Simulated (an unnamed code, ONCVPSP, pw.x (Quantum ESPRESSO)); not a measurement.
## From atom to crystal: ONCV potential for tungsten (W)

```
Element                 : tungsten
Generator               : ONCVPSP 4.0.1.1 (patched build)
Type                    : optimised norm-conserving Vanderbilt (ONCV)
Functional              : PBE
Relativity              : scalar-relativistic
Frozen core             : [Kr] 4d10 4f14
Valence charge          : 14
Reference configuration : 5s2 5p6 5d4 6s2
Partial waves           : 5s+6s: rc 1.75 bohr, ncon 3, nbas 8, qcut 7.7 1/bohr, 2 projectors; 5p: rc 1.80 bohr, ncon 4, nbas 7, qcut 8.7 1/bohr, 3 projectors, debl 2.6 Ha; 5d: rc 1.65 bohr, ncon 5, nbas 9, qcut 5 1/bohr, 2 projectors, debl 2 Ha
Local potential         : polynomial inside 1.30 bohr (lpopt 4, dvloc0 0 Ha)
Core correction         : none
```

Atomic tests: cutoffs needed: 20 Ha and 30 Ha (the cutoffs (Ha) at which the residual kinetic energy of the hardest occupied pseudo-wave falls to 1 and 0.1 mHa per electron); ghost test: no bound ghost flagged; no localised positive-energy state flagged; largest excitation error: -2.3 meV (all-electron minus pseudo) for 5s2 5p6 5d4 6s1, out of 4 test configurations.

Crystal test: fcc W in pw.x 7.5, no spin, 14³ k-points, Fermi–Dirac smearing 0.01 Ry, cutoffs 70/280 Ry. The lattice is a test structure that the element need not adopt, and mesh and smearing are coarse.

pw.x input:

```
&control
  calculation='scf', prefix='x', pseudo_dir='./', outdir='./tmp', tstress=.true., disk_io='low'
/
&system
  ibrav=0, nat=1, ntyp=1, ecutwfc=70, ecutrho=280, nbnd=15,
  occupations='smearing', smearing='fd', degauss=0.01
/
&electrons
  conv_thr=1e-09, mixing_beta=0.4, electron_maxstep=70
/
ATOMIC_SPECIES
W 1.0 W.UPF
CELL_PARAMETERS angstrom
  0.00000000 2.01972156 2.01972156
  2.01972156 0.00000000 2.01972156
  2.01972156 2.01972156 0.00000000
ATOMIC_POSITIONS crystal
W 0.0000 0.0000 0.0000
K_POINTS automatic
14 14 14 0 0 0
```

```bash
pw.x < W.scf.in > W.scf.out
```

Question: How does the run end?

Answer: It converges; the pressure is -2.70 GPa against -0.06 GPa from all-electron LAPW.  The log shows:

```
     lattice parameter (alat)  =       5.3977  a.u.
     unit-cell volume          =     111.1991 (a.u.)^3
     number of electrons       =        14.00
     number of Kohn-Sham states=           15
     kinetic-energy cutoff     =      70.0000  Ry
     charge density cutoff     =     280.0000  Ry
     scf convergence threshold =      1.0E-09
     Exchange-correlation= PBE
     number of k points=   104  Fermi-Dirac smearing, width (Ry)=  0.0100
     iteration #  1     ecut=    70.00 Ry     beta= 0.40
     total energy              =    -137.01540174 Ry
     estimated scf accuracy    <       0.03811239 Ry
     iteration #  2     ecut=    70.00 Ry     beta= 0.40
     total energy              =    -137.01606813 Ry
     estimated scf accuracy    <       0.00559008 Ry
     iteration #  3     ecut=    70.00 Ry     beta= 0.40
     total energy              =    -137.01674487 Ry
     estimated scf accuracy    <       0.00032339 Ry
     iteration #  4     ecut=    70.00 Ry     beta= 0.40
     total energy              =    -137.01676068 Ry
     estimated scf accuracy    <       0.00000376 Ry
     iteration #  5     ecut=    70.00 Ry     beta= 0.40
     total energy              =    -137.01676200 Ry
     estimated scf accuracy    <       0.00000036 Ry
     iteration #  6     ecut=    70.00 Ry     beta= 0.40
     total energy              =    -137.01676206 Ry
     estimated scf accuracy    <          1.9E-09 Ry
     iteration #  7     ecut=    70.00 Ry     beta= 0.40
     the Fermi energy is    21.0479 ev
!    total energy              =    -137.01676206 Ry
     estimated scf accuracy    <          7.7E-10 Ry
     smearing contrib. (-TS)   =      -0.00527528 Ry
     The total energy is F=E-TS. E is the sum of the following terms:
     one-electron contribution =     -20.89992871 Ry
     hartree contribution      =      16.89240274 Ry
     xc contribution           =     -15.28078147 Ry
     ewald contribution        =    -117.72317934 Ry
     convergence has been achieved in   7 iterations
          total   stress  (Ry/bohr**3)                   (kbar)     P=      -26.98
```

Timing: one of the runs behind this, made with ONCVPSP, took 4.1 s (wall time) on one thread of Intel Xeon 6975P-C. Launch command: `oncvpsp.x < W.dat > W.out`. The machine was shared with other jobs.
